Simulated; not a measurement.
A single-point calculation of a free-standing 1T monolayer of HfS2 with the program, at the level r2SCAN. The cell was relaxed with r2SCAN and then strained (in-plane biaxial +2.0 %), with the atoms relaxed again with r2SCAN; k points keep the names of the unstrained zone.

```yaml
crystal:
  lattice:
    - [3.7219558013, 0.0, 0.0]
    - [-1.8609779007, 3.2233082757, 0.0]
    - [0.0, 0.0, 30.4302746848]
  atoms:
    - { symbol: Hf, position: [0.0, 0.0, 0.2957580927] }
    - { symbol: S, position: [0.3333333333, 0.6666666667, 0.3417197496] }
    - { symbol: S, position: [0.6666666667, 0.3333333333, 0.2497964358] }
  periodic: [true, true, false]
kpoints:
  mp_grid: { grid: [12, 12, 1] }
  band_path:
    path:
      - [0.0, 0.0, 0.0]
      - [0.5, 0.0, 0.0]
      - [0.3333333333, 0.3333333333, 0.0]
      - [0.0, 0.5, 0.0]
    npoints: 1
hamiltonian:
  xc: r2scan
scf:
  occupations: { method: fixed }
  n_extra_bands: 4
output:
  forces: true
  stress: true
  eigenvalues: true
  write_density: true
  write_potential: true
  elf: true
  volumetric_format: npy
```

In the abridged output below, numbers in square brackets stand for lines, or ends of lines, that were taken out.
```
scf.n_extra_bands = 4 over 19 filled bands (N_el = 38.0): the run solves 23 bands
Functional definition: r2SCAN
Crystal: 3 atoms, lattice volume = 365.072 Å³
Basis set: ecut = 500 eV, 9255 PW (Γ)
[1]
SCF 1 converged in 7 iterations: F = -17550.030555 eV  dr2 = 5.90e-8
WARN: The output density's exchange-correlation potential varies sharply where the density is thin. Do not read a vacuum level from v_tot or v_xc, or from such a field of the output density. […]
Free energy (F): -17550.030555 eV
[2]
--- 2D stress c σ (N/m, compression-positive) ---
[3]
--- Band table (eV; the first three rows and the last of 19) ---
[4]
```

The rows of the band table are 0: (0, 0, 0) = Γ, 1: (0, 0.083, 0), 2: (0, 1/6, 0), 18: (1/3, 1/3, 0) = K.

Task: Fill in the blanks. They hold the stress, the Fermi energy and the band table, the symmetry found.

Result:
```
[1]
Symmetry: 12 space group operations
Space group: P-3m1 (ITA 164)
[2]
Fermi energy:    -6.871980 eV
[3]
       -1.916037       0.000000       0.000000
        0.000000      -1.916037       0.000000
        0.000000       0.000000       0.000000
  P = ½ c Tr σ = -1.9160 N/m
[4]
  k-point 0: bands = […, -10.6154, -9.6218, -9.6218, -7.4548, -6.8720, -6.8720, -4.4147, -4.4147, -3.4242, -0.6166]
  k-point 1: bands = […, -10.5355, -9.7467, -9.5788, -7.3520, -7.2875, -7.0510, -4.3659, -4.1797, -3.2870, -1.0623]
  k-point 2: bands = […, -10.3286, -9.9748, -9.4679, -8.2509, -7.4151, -7.0989, -4.4409, -3.6715, -2.9641, -1.4595]
  k-point 18: bands = […, -10.4964, -10.1568, -10.1568, -8.5002, -8.5002, -8.4686, -3.7921, -2.7631, -2.7631, -0.5961]
```
The trailing digits, and the zero of the energies, depend on the potentials and thresholds.

With r2SCAN the valence top lies at Γ and the conduction bottom at M, 1.93 eV higher; the smallest vertical gap, at Γ, is 2.46 eV. The gap is the least over the mesh and the extra points. The mean in-plane stress is -1.92 N/m (compression positive), so r2SCAN would shrink the cell's area.

Command: `dft run input.yaml --threads 4 --pin off --max-ram 5529MiB --backend cpu --events-out ev --progress --plain --runs-dir out`. It took 8.4 s on 4 threads of Arm Neoverse V2, with other jobs on the host; peak host memory 1.5 GiB.

These are computed values for a spin-unpolarised cell that may be hypothetical; none is a measurement.

Spin-orbit coupling is left out, which matters wherever the heavy atoms make up the band edges.
